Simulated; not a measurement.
Property card for Li3Al2

Level of theory: DFT PBE, scalar-relativistic, plane waves, PAW.

Cutoff 420 eV; k points 12×12×12 on the computed 5-atom cell (Γ-centred); Gaussian smearing, width 0.10 eV; no spin polarisation.

The structure is relaxed at this level of theory with its symmetry kept, and needn't be the ground state of this composition.

```xyz
5
Lattice="2.2276 1.2861 4.6963 -2.2276 1.2861 4.6963 0.0000 -2.5723 4.6963" Properties=species:S:1:pos:R:3 pbc="T T T"
Li    0.0000    0.0000    5.6787
Li    0.0000    0.0000    8.4101
Li    0.0000    0.0000    0.0000
Al    0.0000    0.0000   11.3052
Al    0.0000    0.0000    2.7837
```

| Property | Result |
| --- | --- |
| Space group | R-3m (No. 166) |
| Volume per atom | 109.0 bohr³ |
| Formation energy from the elements' standard states (uncorrected) | -0.191 eV/atom |
| Kohn–Sham band gap | none (metal) |
| Density of states at the Fermi level | 1.0 states/eV per cell |
| Orbital (Löwdin) character within 0.5 eV of the Fermi level | Al 3p 75 %, Li 2s 8 %, unprojected 11 % |
| Bader charge by site (e) | Li (2 in the cell) 0.81, Li (1 in the cell) 0.82, Al (2 in the cell) -1.22 |

The cell was relaxed from a distorted copy of a database structure. Löwdin shares on free-atom orbitals overweight diffuse shells.

Wall time of the runs with 5 atoms in the input, where recorded: PBE cell relaxation, 1.9 min; PBE single point, 2.3 min. They ran on one thread of Arm Neoverse N1. The times give a sense of scale, and aren't a controlled comparison. The hosts were shared with other jobs. The program was a development build.
